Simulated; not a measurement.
Here is an unrelaxed guess for Be5ZnO6.

```cif
data_structure
_symmetry_space_group_name_H-M 'P-3m1'
_symmetry_Int_Tables_number 164
_cell_length_a 2.9166
_cell_length_b 2.9166
_cell_length_c 14.2883
_cell_angle_alpha 90.000
_cell_angle_beta 90.000
_cell_angle_gamma 120.000
_cell_volume 105.26
loop_
_atom_site_label
_atom_site_type_symbol
_atom_site_symmetry_multiplicity
_atom_site_Wyckoff_symbol
_atom_site_fract_x
_atom_site_fract_y
_atom_site_fract_z
_atom_site_occupancy
Be1 Be 1 a 0.00000 0.00000 0.00000 1
Be2 Be 2 d 0.66667 0.33333 0.16667 1
Be3 Be 2 d 0.33333 0.66667 0.33333 1
Zn1 Zn 1 b 0.00000 0.00000 0.50000 1
O1 O 2 d 0.33333 0.66667 0.08333 1
O2 O 2 c 0.00000 0.00000 0.25000 1
O3 O 2 d 0.66667 0.33333 0.41667 1
```

The calculation used DFT PBE, scalar-relativistic, plane waves, PAW. Cutoff 420 eV; k points 6×6×2 on the computed 12-atom cell (Γ-centred); Gaussian smearing, width 0.10 eV; no spin polarisation.

The zero of energy is the elements' standard structures at the same level (O₂ as a molecule); no fitted shifts are applied.

Question: How far from equilibrium is it?

Answer: The pressure is -31.5 GPa (the mean over three directions, positive in compression), the largest force is 2.83 eV/Å, and the energy is −1.65 eV/atom against the elements. The shortest distance is 2.06 Å.

Question: Is it a good guess?

Answer: A rough one: relaxing gains about 0.35 eV/atom in 12 ionic steps and ends at −2.004 eV/atom on the finer mesh. The symmetry stays P-3m1 (No. 164). The volume per atom shrinks by 23.4 %, from 8.8 to 6.7 Å³. The shortest distance goes from 2.06 Å (Be–O and Zn–O) to 1.83 Å (Be–O). Conventional cell: a = 2.649 Å, c = 13.272 Å. Be on a site of symmetry -3m has 6 O at 1.85 Å; around Zn lie 6 O at 2.09 Å; O on its first site is surrounded by 6 Be at 1.85 Å; 4 more sites not described.

The last run used a 12×12×2 mesh (in the run's order of axes) for its 12-atom cell and Gaussian smearing of 0.02 eV. The relaxation can't lower the symmetry of the start, and the grade says only how near the guess is to its own end. Symmetry constrained the relaxation, so the result can be a saddle point. Another cell of Be5ZnO6 relaxed alike, in P31m, lies 0.47 eV/atom lower, so this cell isn't the stable form at this level.

Wall times with 12 atoms in the input, where recorded: PBE single point, 7.2 s; PBE cell relaxation (3 runs), 50 to 75 s each. They ran on one thread of Intel Xeon at 2.5 GHz (Skylake/Cascade Lake). Launch command: `dft run input.yaml --threads 1 --pin off --max-ram 2560MiB --backend cpu --events-out ev --progress --plain --runs-dir out`. Each time covers all that its run computed. The hosts were shared, so the times are rough. The program was a development build.
